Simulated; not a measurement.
## Sn₄Se₃: start and end of a relaxation

This trial cell of Sn₄Se₃ was written down by chemical analogy (I-43d, No. 220). Its size is a guess.

start.cif

```cif
data_structure
_symmetry_space_group_name_H-M 'I-43d'
_symmetry_Int_Tables_number 220
_cell_length_a 9.0900
_cell_length_b 9.0900
_cell_length_c 9.0900
_cell_angle_alpha 90.000
_cell_angle_beta 90.000
_cell_angle_gamma 90.000
_cell_volume 751.09
loop_
_atom_site_label
_atom_site_type_symbol
_atom_site_symmetry_multiplicity
_atom_site_Wyckoff_symbol
_atom_site_fract_x
_atom_site_fract_y
_atom_site_fract_z
_atom_site_occupancy
Sn1 Sn 16 c 0.18000 0.68000 0.82000 1
Se1 Se 12 a 0.00000 0.25000 0.37500 1
```

Level of theory: DFT PBE, scalar-relativistic, plane waves, PAW. Cutoff 420 eV, Gaussian smearing, Γ-centred meshes. Cell and atoms relax first on a coarse mesh, the cell is then made exact in the group found at 0.06 to 0.08 Å, and last on a converged mesh; the steps can't lower the symmetry of their start. No spin polarisation.

end.cif

```cif
data_structure
_symmetry_space_group_name_H-M 'I-43d'
_symmetry_Int_Tables_number 220
_cell_length_a 9.1404
_cell_length_b 9.1404
_cell_length_c 9.1404
_cell_angle_alpha 90.000
_cell_angle_beta 90.000
_cell_angle_gamma 90.000
_cell_volume 763.65
loop_
_atom_site_label
_atom_site_type_symbol
_atom_site_symmetry_multiplicity
_atom_site_Wyckoff_symbol
_atom_site_fract_x
_atom_site_fract_y
_atom_site_fract_z
_atom_site_occupancy
Sn1 Sn 16 c 0.18564 0.68564 0.81436 1
Se1 Se 12 a 0.00000 0.25000 0.37500 1
```

The symmetry stays I-43d (No. 220). The volume per atom grows by 1.7 %, from 26.8 to 27.3 Å³. The shortest distance goes from 3.02 Å (Sn–Se) to 2.98 Å (Sn–Se).

```yaml
Volume_per_atom: 27.27 Å³
Density: 6.19 g/cm³
Formation_energy: −0.18 eV/atom
Gap_on_the_6×6×6_mesh_of_the_14-atom_cell: 0 eV (a metal)
```

The zero of energy is the elements' standard structures at the same level; no fitted shifts are applied. The references include grey tin.

The last run used Gaussian smearing of 0.10 eV. The reference form of Se is held partly by dispersion forces, which this level lacks. A structure relaxed within its symmetry needn't be a true minimum. Another cell of the same search, in P4/nmm, lies 123 meV/atom lower, so this cell isn't the stable form at this level.

Time and hardware: 3 of the runs behind this (PBE cell relaxation; inputs of 14 atoms) took 92 s to 24 min of wall time each, on one thread of Intel Xeon at 2.5 GHz (Skylake/Cascade Lake). Launch command: `dft run input.yaml --threads 1 --pin off --max-ram 2560MiB --backend cpu --events-out ev --progress --plain --runs-dir out`. The hosts were shared, and the program was a development build.
